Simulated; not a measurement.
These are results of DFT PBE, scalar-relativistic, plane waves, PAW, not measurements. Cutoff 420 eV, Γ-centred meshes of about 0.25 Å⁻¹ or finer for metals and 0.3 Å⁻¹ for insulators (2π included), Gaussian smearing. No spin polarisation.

All energies are static (0 K, no zero-point motion).

Two relaxed structures of Hf₃TlS₄:

A.

```
Hf Tl S
1.0
    -1.67427    3.95180    5.70292
     1.67427   -3.95180    5.70292
     1.67427    3.95180   -5.70292
Hf Tl S
3 1 4
Direct
  0.50000 0.00000 0.50000
  0.76992 0.26992 0.50000
  0.23008 0.73008 0.50000
  0.00000 0.00000 0.00000
  0.17486 0.35780 0.81705
  0.82515 0.64220 0.18295
  0.54075 0.35780 0.18295
  0.45925 0.64220 0.81705
```

B.

```
Hf Tl S
1.0
     3.21976    0.00000    0.00000
     0.00000    3.21976    0.00000
     0.00000    0.00000   14.72487
Hf Tl S
3 1 4
Direct
  0.50000 0.50000 0.27633
  0.50000 0.50000 0.50000
  0.50000 0.50000 0.72367
  0.50000 0.50000 0.00000
  0.00000 0.00000 0.81502
  0.00000 0.00000 0.18498
  0.00000 0.00000 0.39513
  0.00000 0.00000 0.60487
```

Problem. Which would you expect to be lower, and how large is the difference?

Solution. A is lower, by 69 meV/atom. A has space group Immm (No. 71), 18.9 Å³/atom and no gap on its mesh; B has Hf and Tl ordered on caesium chloride sites, space group P4/mmm (No. 123), 19.1 Å³/atom and no gap. Counting S atoms around Hf and Tl (those within 1.25 times the shortest such distance or 1.15 times the sum of covalent radii; the shortest distance is added where it is long for a bond; a slash parts the counts of unlike sites), A has Hf 6/8, Tl 8 from 3.4 Å and B has Hf 8, Tl 8 from 3.5 Å. In A, Hf on a site of symmetry mmm is surrounded by 8 S at 2.74 Å, 2 Hf at 3.08 Å and 2 Hf at 3.35 Å; around Tl lie 4 Hf at 3.11 Å, 2 Tl at 3.35 Å and 8 S at 3.42 Å; around S lie 5 Hf at 2.65–2.74 Å, 1 S at 2.89 Å, 5 S at 3.16–3.35 Å and 2 Tl at 3.42 Å; 1 more site not described. In B, around Hf on a site of symmetry 4mm lie 4 S at 2.64 Å, 4 S at 2.87 Å and 5 Hf at 3.22–3.29 Å; Tl is surrounded by 4 Tl at 3.22 Å and 8 S at 3.55 Å; S on its first site has 4 Hf at 2.64 Å, 5 S at 3.09–3.22 Å and 4 Tl at 3.55 Å; 2 more sites not described. Both come from trial cells of a structure search, whose lowest cell (R-3m, 21.2 Å³/atom) lies 31 meV/atom below the lower of the two.

Spin–orbit coupling, which can matter for Hf and Tl, is left out. In Immm, P4/mmm an odd number of electrons in the primitive cell allows no gap without spin; a larger cell or a magnetic state could open one. Cells relaxed within their symmetry can be saddle points. Some candidate types were left out of the draw beforehand, so a known form may be missing.

Time and hardware: 3 of the runs behind this (PBE cell relaxation; inputs of 8 atoms) took 6 to 11 min of wall time each, on one thread of Intel Xeon Platinum 8259CL (Skylake/Cascade Lake). Launch command: `dft run input.yaml --threads 1 --pin off --max-ram 2560MiB --backend cpu --events-out ev --progress --plain --runs-dir out`. The hosts were shared, and the program was a development build.
